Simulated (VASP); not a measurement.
Runs of VASP 6.6.1 on DyN. Symmetry: Pm-3m, No. 221, cubic system. Conventional cell: a = 2.962 Å, b = 2.962 Å, c = 2.962 Å, α = 90.00°, β = 90.00°, γ = 90.00°. Dy (site symmetry m-3m) has 8 N at 2.57 Å as nearest neighbours. N (site symmetry m-3m) has 8 Dy at 2.57 Å as nearest neighbours. The cell comes from a database or a generator and needn't be the stable form of this composition.

```tsv
level	spin	U	gap on the mesh (eV)	pressure (GPa)	moment (μB)
r2SCAN+U	collinear, ferromagnetic start	Dy f U = 8 eV	none	6.4	4.95
PBE+U	collinear, random start	Dy f U = 5 eV	none	(a)	4.70
r2SCAN+U	collinear, ferromagnetic start	Dy f U = 6 eV	none	(b)	4.94
r2SCAN+U	collinear, random start	Dy f U = 6 eV	none	4.7	4.94
```

Alike in all rows: task single point; potentials or basis VASP PAW PBE potentials, release 64 (Dy, N); cell as given; k mesh 6 × 6 × 6; cutoff (eV) 520; smearing gaussian 0.05 eV.

Task: Estimate the missing entries.

Result: (a) 8.2; (b) 4.6.

Caveats: the magnetic or orbital state may not be the lowest; spin-orbit coupling is left out, which moves the levels of the heavy elements; the PAW data sets were made with another functional, which shifts forces and pressure a little (some runs).

A k mesh can miss the band edges, and the runs leave out spin-orbit coupling on Dy.

A gap of «none» marks a metal or a gap under the smearing width.

Not every run made on this cell is shown here.

Wall time of the runs with 2 atoms in the input: PBE+U single point, 1.8 min on one MPI rank of AMD EPYC 9R45 (Zen 5); r2SCAN+U single point (3 runs), 2.1 to 3.5 min each on one MPI rank of Intel Xeon Platinum 8488C (Sapphire Rapids). Launch command: `mpirun -np 1 vasp_std > vasp.out`. Each time covers all that its run computed. The hosts were shared with other jobs, which can slow a run.
